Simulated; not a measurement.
**Te$_{2}$Os: frozen-core PAW against all-electron methods**

```
CELL_PARAMETERS angstrom
0.00000 3.27012 3.27012
3.27012 0.00000 3.27012
3.27012 3.27012 0.00000
ATOMIC_POSITIONS crystal
Os 0.00000 0.00000 0.00000
Te 0.25000 0.25000 0.25000
Te 0.75000 0.75000 0.75000
```

Atoms are numbered in the order listed.

The structure comes from a relaxation in the same program, started in the fluorite type, and has space group Fm-3m. Whether it is a known phase or the ground state wasn't checked.

No spin–orbit coupling, which matters for the heavy atoms here.

All numbers are computed: DFT, PBE, PAW with the program's default frozen-core files, scalar-relativistic; DFT, PBE, all-electron PAW with datasets made for the crystal, scalar-relativistic; DFT, PBE, all-electron LAPW, scalar-relativistic.

For PAW: a Γ-centred 10×10×10 k mesh, Fermi–Dirac smearing of 0.08 eV, cutoff 420 eV, no spin polarisation. The crystal-made all-electron datasets (AE datasets) take a cutoff of 260 eV at this cell. LAPW targets a basis error of 1 meV/atom. The runs share mesh, smearing and spin set-up. Plane-wave (PAW) pressures include the program's estimate of the Pulay term.

Stress and pressure are positive in compression.

Levels count from the Fermi level.

```json
{"quantity": "pressure (GPa)", "PAW": "-0.01", "AE datasets": "-0.01", "LAPW": "-0.01"}
{"quantity": "highest filled level at X (eV)", "PAW": "-0.277", "AE datasets": "-0.277", "LAPW": "-0.277"}
{"quantity": "lowest empty level at X (eV)", "PAW": "2.074", "AE datasets": "2.074", "LAPW": "2.074"}
{"quantity": "highest filled level at U (eV)", "PAW": "-0.032", "AE datasets": "-0.032", "LAPW": "-0.032"}
{"quantity": "lowest empty level at U (eV)", "PAW": "0.623", "AE datasets": "0.624", "LAPW": "0.624"}
{"quantity": "highest filled level at Γ (eV)", "PAW": "-0.423", "AE datasets": "-0.423", "LAPW": "-0.423"}
{"quantity": "lowest empty level at Γ (eV)", "PAW": "1.934", "AE datasets": "1.934", "LAPW": "1.934"}
```

Time and hardware: 3 timed runs behind this (inputs of 3 atoms) needed 31 to 83 s of wall time each, on one thread (processor not recorded). Launch command: `dft run input.yaml --threads 1 --pin off --max-ram 3072MiB --backend cpu --events-out ev --progress --plain --runs-dir out`. The program was a development build.
